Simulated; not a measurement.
**GeCl₂ (P-1) at 2 levels of theory**

One geometry, relaxed with PBE+D3(BJ); plane waves with PAW potentials, scalar-relativistic. No spin polarisation. Gaps are the least over mesh and band path; pressure is positive in compression, and isn't given for hybrids.

```cif
data_structure
_symmetry_space_group_name_H-M 'P 1'
_symmetry_Int_Tables_number 1
_cell_length_a 4.3346
_cell_length_b 6.1353
_cell_length_c 6.6384
_cell_angle_alpha 78.865
_cell_angle_beta 78.038
_cell_angle_gamma 69.796
_cell_volume 160.65
loop_
_atom_site_label
_atom_site_type_symbol
_atom_site_fract_x
_atom_site_fract_y
_atom_site_fract_z
_atom_site_occupancy
Ge1 Ge 0.77318 0.50615 0.26630 1
Ge2 Ge 0.22682 0.49386 0.73370 1
Cl1 Cl 0.96598 0.78446 0.34891 1
Cl2 Cl 0.69375 0.73006 0.90711 1
Cl3 Cl 0.30625 0.26994 0.09289 1
Cl4 Cl 0.03402 0.21554 0.65109 1
```

| level | cutoff (eV) | k mesh | gap (eV) | pressure (GPa) |
| --- | --- | --- | --- | --- |
| PBE+D3(BJ) | 420 | 6×4×4 | 3.02 | 0.0 |

What comes out on the same cell with HSE06?

| level | cutoff (eV) | k mesh | gap (eV) | pressure (GPa) |
| --- | --- | --- | --- | --- |
| HSE06 | 420 | 4×4×4 | 3.95 | - |

The cell holds layers, chains or molecules whose binding is poorly described in rows without D3.

The structure comes from a generated guess; another structure or a mixture of phases may lie lower.

Wall-clock times with 6 atoms in the input, where recorded: PBE+D3(BJ) cell relaxation, 10 s; PBE+D3(BJ) single point, 33 s; HSE06 single point, 6.7 min. They ran on 4 threads of Arm Neoverse V1. The times give a sense of scale, and aren't a controlled comparison. The hosts were shared, so the times are rough. The program was a development build.
